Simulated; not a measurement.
CsH, h-MgO type, relaxed with r2SCAN: 5 runs in a plane-wave code, each a calculation of independent-particle optics. It is hexagonal, P6_3/mmc (No. 194); a = 5.339 Å, c = 6.352 Å in the conventional setting, 39.20 Å³ an atom. Cs is surrounded by 5 H at 3.08–3.18 Å; H is surrounded by 5 Cs at 3.08–3.18 Å. Simulation only: spin-unpolarised, and no claim that this is the phase found in nature.

```xyz
4
Lattice="5.3394 0.0000 0.0000 -2.6697 4.6240 0.0000 0.0000 0.0000 6.3516" Properties=species:S:1:pos:R:3 pbc="T T T"
Cs    0.0000    3.0827    1.5879
Cs    2.6697    1.5413    4.7637
H     2.6697    1.5413    1.5879
H     0.0000    3.0827    4.7637
```

On meshes this coarse, single peaks can be features of the mesh. No local fields, no excitons; the zone sum runs over the cells of the mesh, and ε∞ includes the bands left out of the spectrum. Up to four peaks are listed, those above 15 % of the tallest and inside the complete range; the four can differ from row to row. Rows marked drawn have settings drawn at random (some not listed).

```csv
functional,k mesh,broadening (eV),scissors (eV),range (eV),settings,direct gap on the mesh before scissors (eV),ε∞ xx,ε∞ yy,ε∞ zz,complete up to (eV),tallest peaks of mean ε₂ (eV)
PBE,6×6×4,0.1,0.00,0–16,chosen,3.09,2.85,2.85,2.84,16.0,3.25 5.55 12.55 13.00
r2SCAN,6×6×4,0.1,0.00,0–16,chosen,3.38,2.65,2.65,2.61,16.0,3.60 3.70 6.05 13.25
LDA,6×6×4,0.1,0.00,0–16,chosen,2.78,3.07,3.07,3.06,16.0,2.95 5.35 10.85 12.30
PBE,6×6×4,0.1,0.90 (to HSE06),0–16,chosen,3.09,2.62,2.62,2.61,16.0,4.15 6.45 13.45 13.90
PBEsol,6×6×4,0.15,1.00,0–10,drawn,3.01,2.65,2.65,2.67,10.0,4.40 6.55 7.75
```

The fundamental gap is indirect (2.96 eV with PBE on 6×6×4); the table holds the direct one. The two differ by only 0.13 eV.

Spin-orbit coupling is left out.

Timing: 5 timed runs behind this (inputs of 4 atoms) needed 66 s to 1.7 min of wall time each (median 69 s), on 4 threads of Arm Neoverse V2. Launch command: `dft run input.yaml --threads 4 --pin off --max-ram 3686MiB --backend cpu --events-out ev --progress --plain --runs-dir out`. The hosts were shared, and the program was a development build.
